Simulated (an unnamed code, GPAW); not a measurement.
## A script for AsP (PBE in single-zeta orbitals)

These are simulated results from GPAW 26.7.0, not measurements. The cell was built from a prototype and was relaxed with r2SCAN in plane waves (unnamed code). It may be hypothetical. It is a single sheet, repeated along a and b, with vacuum along c. All runs are without spin polarisation.

In-plane lattice: a = 4.702 Å, b = 3.472 Å, γ = 90.0°; thickness between the outer nuclei 2.34 Å. Around P lie 1 P at 2.22 Å and 2 As at 2.35 Å; around As lie 2 P at 2.35 Å and 1 As at 2.50 Å.

The basis is minimal: single zeta, one radial function for each shell that the log's basis lists. It describes the filled bands fairly and the empty ones poorly.

run.py reads:

```python
import json
from ase import Atoms
from gpaw import GPAW, PW, FermiDirac

atoms = Atoms(['P', 'As', 'As', 'P'],
              cell=[[4.70226236, 0.0, 0.0], [0.0, 3.47161018, 0.0], [0.0, 0.0, 28.0432856]],
              scaled_positions=[[0.069790487, 0.0, 0.376482898], [0.405004436, 0.5, 0.380452661], [0.594995564, 0.5, 0.297071373], [0.930209513, 0.0, 0.301041137]],
              pbc=True)
calc = GPAW(mode='lcao', basis='sz(dzp)', h=0.2, xc='PBE', kpts={'size': (4, 6, 1), 'gamma': True},
            occupations=FermiDirac(0.02), maxiter=100, legacy_gpaw=True, txt='gpaw.txt')
atoms.calc = calc
res = {'energy': atoms.get_potential_energy(force_consistent=True)}
res['electrons'] = calc.get_number_of_electrons()
res['k'] = calc.get_ibz_k_points().tolist()
res['levels'] = [calc.get_eigenvalues(kpt=i).tolist() for i in range(len(res['k']))]
points = [[0.0, 0.0, 0.0], [0.5, 0.0, 0.0], [0.5, 0.5, 0.0], [0.0, 0.5, 0.0]]
bands = calc.fixed_density(kpts=points, symmetry='off', txt='bands.txt')
res['points'] = [bands.get_eigenvalues(kpt=i).tolist() for i in range(len(points))]
json.dump(res, open('results.json', 'w'))
print('free energy (eV):', round(res['energy'], 5))
```

Command: `python run.py`.

The log gpaw.txt, trimmed of paths, versions and times, then the last line on the terminal. An iter line gives the energy in eV and the logarithms of the changes of orbitals (plane waves alone) and density (c: converged):

```
___ ___ ___ _ _ _
 |   |   |_  | | | |

 | | | | | . | | | |

 |__ |  _|___|_____|  26.7.0
 |___|_|

Input parameters:
  basis: sz(dzp)
  h: 0.2
  kpts: {gamma: True,
         size: (4, 6, 1)}
  maxiter: 100
  mode: lcao
  occupations: {fixmagmom: False,
                name: fermi-dirac,
                width: 0.02}
  xc: PBE

System changes: positions, numbers, cell, pbc, initial_charges, initial_magmoms

Initialize ...

species:
  P:
    name:    Phosphorus
    Z:       15.0
    valence: 5
    core:    10
    charge:  0.0  # [|e|]
    compensation charges:
      type: gauss
      rc: 0.30  # [Å]
      lmax: 2
    cutoffs:
      filter: 1.69  # [Å]
      core: 1.81  # [Å]
    projectors
    | kind |    occ | energy [eV] | rcut [Å] |

    |------|--------|-------------|----------|

    |   3s |  2.000 |     -13.968 |    0.953 |

    |   3p |  3.000 |      -5.506 |    0.953 |

    |    s |        |      13.244 |    0.953 |

    |    p |        |      21.705 |    0.953 |

    |    d |        |       0.000 |    0.953 |

    LCAO basis set for P:
      Name: sz(dzp)
      Number of radial functions: 2
      Number of spherical harmonics: 4
        l=0, rc=6.0938 Bohr: 3s-sz confined orbital
        l=1, rc=7.7031 Bohr: 3p-sz confined orbital
      Number of RI-basis functions 0

  As:
    name:    Arsenic
    Z:       33.0
    valence: 5
    core:    28
    charge:  0.0  # [|e|]
    compensation charges:
      type: gauss
      rc: 0.33  # [Å]
      lmax: 2
    cutoffs:
      filter: 1.87  # [Å]
      core: 2.96  # [Å]
    projectors
    | kind |    occ | energy [eV] | rcut [Å] |

    |------|--------|-------------|----------|

    |   4s |  2.000 |     -14.487 |    1.058 |

    |   4p |  3.000 |      -5.196 |    1.058 |

    |    s |        |      12.725 |    1.058 |

    |    p |        |      22.016 |    1.058 |

    |    d |        |       0.000 |    1.058 |

    LCAO basis set for As:
      Name: sz(dzp)
      Number of radial functions: 2
      Number of spherical harmonics: 4
        l=0, rc=6.1250 Bohr: 4s-sz confined orbital
        l=1, rc=7.9531 Bohr: 4p-sz confined orbital
      Number of RI-basis functions 0

Reference energy: -141611.774518  # eV

Spin-paired calculation

Convergence criteria:
 Maximum [total energy] change in last 3 cyles: 0.0005 eV / valence electron
 Maximum integral of absolute [dens]ity change: 0.0001 electrons / valence electron
 Maximum integral of absolute [eigenst]ate change: 4e-08 eV^2 / valence electron
 Maximum number of scf [iter]ations: 100
 (Square brackets indicate name in SCF output, whereas a 'c' in
 the SCF output indicates the quantity has converged.)

Symmetries present (total): 2

  ( 1  0  0)  ( 1  0  0)
  ( 0  1  0)  ( 0 -1  0)
  ( 0  0  1)  ( 0  0  1)

24 k-points: 4 x 6 x 1 Monkhorst-Pack grid + [1/8,1/12,0.000000]
12 k-points in the irreducible part of the Brillouin zone
       k-points in crystal coordinates                weights
   0:     0.00000000    0.00000000    0.00000000          1/24
   1:     0.00000000    0.16666667    0.00000000          2/24
   2:     0.00000000    0.33333333    0.00000000          2/24
   3:     0.00000000    0.50000000    0.00000000          1/24
   4:     0.25000000    0.00000000    0.00000000          2/24
   5:     0.25000000    0.16666667    0.00000000          4/24
   6:     0.25000000    0.33333333    0.00000000          4/24
   7:     0.25000000    0.50000000    0.00000000          2/24
   8:     0.50000000    0.00000000    0.00000000          1/24
   9:     0.50000000    0.16666667    0.00000000          2/24
          ...
  11:     0.50000000    0.50000000    0.00000000          1/24

Wave functions: LCAO
  Diagonalizer: Serial LAPACK
  Atomic Correction: dense with blas
  Data-type: complex

Occupation numbers: Fermi-Dirac:
  width: 0.0200  # eV

Eigensolver
   LCAO using direct dense diagonalizer

Densities:
  Coarse grid: 24*16*140 grid
  Fine grid: 48*32*280 grid
  Total Charge: 0.000000

Density mixing:
  Method: separate
  Backend: msr1
  Linear mixing parameter: 0.05
  old densities: 10
  Width of damping distribution: 1.1
  Damping of long wavelength oscillations: 20

Hamiltonian:
  XC and Coulomb potentials evaluated on a 48*32*280 grid
  Using the PBE Exchange-Correlation functional
  Interpolation: tri-quintic (5. degree polynomial)
  Poisson solver: FastPoissonSolver using
    Stencil: 6*3+1=19 point O(h^6) finite-difference Laplacian
    FFT axes: [np.int64(0), np.int64(1), np.int64(2)]
    FST axes: []

XC parameters: PBE with 2 nearest neighbor stencil

Total number of cores used: 1

Number of atoms: 4
Number of atomic orbitals: 16
Number of bands in calculation: 16
Number of valence electrons: 20
Bands to converge: occupied

... initialized

Initializing position-dependent things.

Density initialized from atomic densities
   .-----------.
  /|           |

 * |           |

 | |           |

 | |           |

 | |           |

 | |           |

 | |           |

 | |           |

 | |           |

 | |           |

 | |           |

 | |           |

 | |           |

 | |           |

 | |           |

 | |           |

 | |           |

 | |           |

 | |           |

 | |           |

 | |           |

 | |   As      |

 |P|           |

 | |           |

 | |     As    |

 | |        P  |

 | |           |

 | |           |

 | |           |

 | |           |

 | |           |

 | |           |

 | |           |

 | .-----------.
 |/           /
 *-----------*
Positions:
   0 P      0.328173    0.000000   10.557817    ( 0.0000,  0.0000,  0.0000)
   1 As     1.904437    1.735805   10.669143    ( 0.0000,  0.0000,  0.0000)
   2 As     2.797825    1.735805    8.330857    ( 0.0000,  0.0000,  0.0000)
   3 P      4.374089    0.000000    8.442183    ( 0.0000,  0.0000,  0.0000)

Unit cell:
           periodic     x           y           z      points  spacing
  1. axis:    yes    4.702262    0.000000    0.000000    24     0.1959
  2. axis:    yes    0.000000    3.471610    0.000000    16     0.2170
  3. axis:    yes    0.000000    0.000000   28.043286   140     0.2003

  Lengths:   4.702262   3.471610  28.043286
  Angles:   90.000000  90.000000  90.000000

Effective grid spacing dv^(1/3) = 0.2042

iter:   1   -16.630877        c
iter:   2   -16.470757        c -0.98
iter:   3   -15.418872        c -1.01
iter:   4   -15.415272        c -2.15
iter:   5   -15.414150c       c -2.39
iter:   6   -15.414109c       c -3.15
iter:   7   -15.414106c       c -3.70
iter:   8   -15.414105c       c -4.13c

Converged after 8 iterations.

Energy contributions relative to reference atoms: (reference = -141611.774518)

Kinetic:        +47.312737
Potential:      -43.038388
External:        +0.000000
XC:             -19.684957
Entropy (-ST):   -0.000000
Local:           -0.003498
SIC:             +0.000000
--------------------------
Free energy:    -15.414105
Extrapolated:   -15.414105

Showing only first 2 kpts
 Kpt  Band  Eigenvalues  Occupancy
  0     8     -4.87397    2.00000
  0     9     -3.42285    2.00000
  0    10     -2.33312    0.00000
  0    11     -1.09828    0.00000

  1     8     -4.80714    2.00000
  1     9     -3.61706    2.00000
  1    10     -2.07596    0.00000
  1    11     -1.45693    0.00000

Fermi level: -2.84758

Gap: 1.090 eV
Transition (v -> c):
  (s=0, k=0, n=9, [0.00, 0.00, 0.00]) -> (s=0, k=0, n=10, [0.00, 0.00, 0.00])
No difference between direct/indirect transitions

free energy (eV): -15.4141
```

The gap in the log is over the mesh alone; results.json adds the listed points. PBE in single-zeta orbitals gives a gap of 1.09 eV. On the same cell, plane-wave PBE (unnamed code, 6×8×1 k points and the special points) gives a gap of 0.96 eV and r2SCAN a gap of 1.15 eV; on shared hosts these took about 18 and 55 core-seconds on the 4-atom cell. Semilocal gaps usually lie below measured ones.

The runs are scalar-relativistic, without spin-orbit coupling.
